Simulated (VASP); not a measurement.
**BaO in VASP 6.6.1, single-point calculation**

INCAR

```
PREC = Accurate
EDIFF = 0.001
NBANDS = 15
SIGMA = 0.02
NELM = 120
LREAL = .FALSE.
ISIF = 2
ISPIN = 2
LCHARG = .FALSE.
LASPH = .TRUE.
MAGMOM = -0.5 0.5
LWAVE = .FALSE.
IBRION = -1
ISMEAR = -1
ENCUT = 520
NSW = 0
GGA = PE
```

KPOINTS

```
KPOINTS created by Atomic Simulation Environment
0
Gamma
8 8 8
0 0 0
```

POSCAR

```
Ba O
 1.0000000000000000
    -0.0345539921000000    2.7651081162000000    2.7651081162000000
     2.7651081162000000   -0.0345539921000000    2.7651081162000000
     2.7651081162000000    2.7651081162000000   -0.0345539921000000
 Ba  O
   1   1
Cartesian
  0.0000000000000000  0.0000000000000000  0.0000000000000000
  2.7478311201499994  2.7478311201499994  2.7478311201499994
```

The recommended PBE PAW datasets give the neutral cell 16 valence electrons.

Command

```
mpirun -np 1 vasp_std
```

OSZICAR

```
N       E                     dE             d eps       ncg     rms          rms(c)
DAV:   1     0.787394490893E+02    0.78739E+02   -0.78590E+03  3900   0.988E+02
DAV:   2    -0.104401786437E+02   -0.89180E+02   -0.79339E+02  5523   0.199E+02
DAV:   3    -0.142555385594E+02   -0.38154E+01   -0.37909E+01  4906   0.416E+01
DAV:   4    -0.142997773505E+02   -0.44239E-01   -0.44229E-01  4722   0.455E+00
DAV:   5    -0.143006171283E+02   -0.83978E-03   -0.83977E-03  4670   0.548E-01    0.992E+00
DAV:   6    -0.120545223784E+02    0.22461E+01   -0.88016E+00  4110   0.217E+01    0.622E+00
DAV:   7    -0.118238767667E+02    0.23065E+00   -0.65046E-01  4343   0.628E+00    0.218E+00
DAV:   8    -0.117987179749E+02    0.25159E-01   -0.10071E-01  4845   0.318E+00    0.588E-01
DAV:   9    -0.117986838481E+02    0.34127E-04   -0.10906E-02  4546   0.971E-01    0.168E-01
DAV:  10    -0.117997726705E+02   -0.10888E-02   -0.16061E-03  3722   0.328E-01    0.109E-01
DAV:  11    -0.117999249072E+02   -0.15224E-03   -0.33655E-04  2825   0.134E-01
   1 F= -.11799925E+02 E0= -.11799925E+02  d E =-.137155E-11  mag=    -0.0000
```

Standard output (part)

```
POSCAR found type information on POSCAR BaO
 POSCAR found :  2 types and       2 ions
 LDA part: xc-table for (Slater+PW92), standard interpolation
 POSCAR, INCAR and KPOINTS ok, starting setup
 WAVECAR not read
 entering main loop
```

It converged. Results: pressure 1.9 GPa; magnetic moment of the cell 0.00 μB.

On sound settings PBE gives a gap of 2.02 eV on its mesh and a pressure of 1.9 GPa for the intended cell.

The run took about 54 s on one core of a shared host (Intel Xeon Platinum 8488C) and held 0.23 GiB at most.
